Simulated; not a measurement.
AlB2-type LuGe2

Computed with an electronic-structure code (plane waves, PAW, 420 eV cutoff): PBE, scalar-relativistic, no spin polarisation, 10×10×8 k-mesh, Gaussian smearing of 0.05 eV; PAW files: the program's generated set soft_2.

```yaml
crystal:
  lattice:
    - [4.40105, 0.00000, 0.00000]
    - [-2.20052, 3.81142, 0.00000]
    - [0.00000, 0.00000, 3.75873]
  atoms:
    - { symbol: Lu, position: [0.00000, 0.00000, 0.00000] }
    - { symbol: Ge, position: [0.33333, 0.66667, 0.50000] }
    - { symbol: Ge, position: [0.66667, 0.33333, 0.50000] }
```

The cell came from substitution into a structure type; no database entry of this phase was matched, which doesn't show that none exists.

The cell above was scaled in volume, and shape and atoms were relaxed at each volume within its symmetry. Energies are counted from the cell above.

Cell and atoms are those of this level's equilibrium.

```
V (Å³/atom)  ΔE (meV/atom)  P from the stress (GPa)
     19.861          15.20                     4.43
     20.176           7.84                     3.09
     20.596           1.92                     1.47
     21.017           0.00                     0.01
     21.437           1.71                    -1.31
     21.857           6.78                    -2.53
     22.488          20.01                    -4.13
     23.118          39.13                    -5.50
```

Problem. Do the energies and the pressures agree? Compare −ΔE/ΔV between neighbouring points (1 meV/Å³ = 0.1602 GPa) with the mean of their pressures.

Solution. 
| interval (Å³/atom) | −ΔE/ΔV (GPa) | mean P (GPa) |
| --- | --- | --- |
| 19.86 to 20.18 | 3.7 | 3.8 |
| 20.18 to 20.60 | 2.3 | 2.3 |
| 20.60 to 21.02 | 0.7 | 0.7 |
| 21.02 to 21.44 | -0.7 | -0.6 |
| 21.44 to 21.86 | -1.9 | -1.9 |
| 21.86 to 22.49 | -3.4 | -3.3 |
| 22.49 to 23.12 | -4.9 | -4.8 |
They differ by 0.05 GPa at most.

Problem. What do the two routes give for V0, B0 and B0′?

Solution. A third-order Birch–Murnaghan fit of the energies: V0 = 21.02 Å³/atom, B0 = 70 GPa, B0′ = 3.7. A polynomial of P in ln V, with B = −dP/d ln V at P = 0: V0 = 21.02 Å³/atom, B0 = 70 GPa, B0′ = 3.9.

B0·V0 = 69.7 GPa × 21.02 Å³ = 9.14 eV/atom sets the scale: near the minimum ΔE ≈ ½ B0 V0 x², with x = V/V0 − 1, and a pressure of 0.7 GPa squeezes the volume by about 1 %. At the ends of the curve: x = −5.5 % predicts 13.9 meV/atom and the run gives 15.2; x = +10.0 % predicts 45.5 meV/atom and the run gives 39.1. The lopsidedness is anharmonic: atoms resist being pushed together more than being pulled apart.

Scalar-relativistic only: spin–orbit splittings of the heavy atoms' levels are missing. The cell is a metal with an odd number of electrons, and spin polarisation wasn't tried.

Wall-clock times with 3 atoms in the input, where recorded: PBE fixed-volume relaxation (7 runs), 16 to 21 s each; PBE single point, 26 s. They ran on 2 threads of Arm Neoverse V2. Launch command: `dft run input.yaml --threads 2 --pin off --max-ram 2662MiB --backend cpu --events-out ev --progress --plain --runs-dir out`. The times give a sense of scale, and aren't a controlled comparison. The hosts were shared, and the program was a development build.
